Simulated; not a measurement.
**Ti started on a Zr site and Ti started on a Zr site, 7.24 Å apart on the ideal sites in cubic perovskite BaZrO3, 40 atoms, charge 0**

All numbers come from an electronic-structure code (PAW, plane waves, no spin–orbit coupling) at the single k point (¼, ¼, ¼) without its symmetry partners. The atoms were relaxed with PBEsol in a fixed cell; other functionals are single points on those atoms unless said otherwise. The valence top and gap of the host come from its small cell on a dense mesh, with the band extrema sought between the mesh points, lined up by the mean potential, PBEsol gap 3.17 eV, HSE06 gap 4.74 eV.

Relaxed structure:

```
Ba Ti Zr O
1.0
     8.36196    0.00000    0.00000
     0.00000    8.36196    0.00000
     0.00000    0.00000    8.36196
Ba Ti Zr O
8 2 6 24
Direct
  0.99331 0.99353 0.99377
  0.99476 0.99492 0.49723
  0.99475 0.49691 0.99521
  0.99687 0.49489 0.49508
  0.49678 0.99493 0.99523
  0.49477 0.99698 0.49523
  0.49466 0.49490 0.99731
  0.49337 0.49354 0.49383
  0.23962 0.23980 0.24006
  0.73961 0.73977 0.74006
  0.24856 0.24885 0.74279
  0.24862 0.74251 0.24908
  0.24232 0.74889 0.74906
  0.74232 0.24886 0.24901
  0.74854 0.24247 0.74898
  0.74861 0.74889 0.24278
  0.25128 0.25182 0.01292
  0.25155 0.25171 0.49828
  0.25422 0.75409 0.00105
  0.25399 0.75467 0.50106
  0.75396 0.25424 0.00099
  0.75410 0.25439 0.50098
  0.75165 0.75203 0.99828
  0.75137 0.75146 0.51292
  0.01248 0.25180 0.25178
  0.00055 0.25422 0.75435
  0.00060 0.75411 0.25466
  0.99782 0.75205 0.75211
  0.49781 0.25174 0.25192
  0.50054 0.25440 0.75462
  0.50060 0.75463 0.25444
  0.51247 0.75145 0.75183
  0.25121 0.01284 0.25162
  0.25423 0.00084 0.75465
  0.25172 0.49816 0.25221
  0.25370 0.50085 0.75446
  0.75414 0.00084 0.25468
  0.75128 0.99808 0.75172
  0.75403 0.50085 0.25416
  0.75143 0.51274 0.75186
```

Chemical potentials μ are those of reference phases of the elements at zero temperature by the same functional (the usual solids, diamond for C, grey Sn, and the molecules H2, N2, O2, F2, Cl2, Br2 and S8).

| functional | E(defect) − E(host) − Σ nμ + q·E_VBM (eV) | monopole (eV) | alignment (eV) | formation energy at E_F = VBM (eV) | moment (μB) | wall time, shared host |
| --- | --- | --- | --- | --- | --- | --- |
| PBEsol | 2.20 | 0.00 | 0.00 | 2.20 | 0 (no spin) | 7.3 s on NVIDIA H100 (relaxation) |

Q: Estimate the formation energy and moment that HSE06 gives on these atoms.

A: 2.40 eV at E_F = VBM, moment 0 (no spin).

HSE06 one-electron levels near the gap (the ten most localised at most), from the host's valence top:

| level (eV) | spin | filling | atoms sharing it | element of the atom with most weight |
| --- | --- | --- | --- | --- |
| 4.60 | both | 0.00 | 6.2 | Ti |
| 4.61 | both | 0.00 | 7.5 | Ti |
| 4.61 | both | 0.00 | 7.5 | Ti |
| 4.72 | both | 0.00 | 5.6 | Ti |
| 4.72 | both | 0.00 | 5.6 | Ti |
| 4.73 | both | 0.00 | 5.4 | Ti |

All elements are taken at their own reference at once; growth conditions shift these energies, within the limits that competing phases set.

The ideal cubic host may itself distort, and that gain is in these energies.

The runs had no spin; a d shell or close levels can favour a state with a moment.

One k point and a cell of this size can leave errors of several tenths of an eV in such numbers.
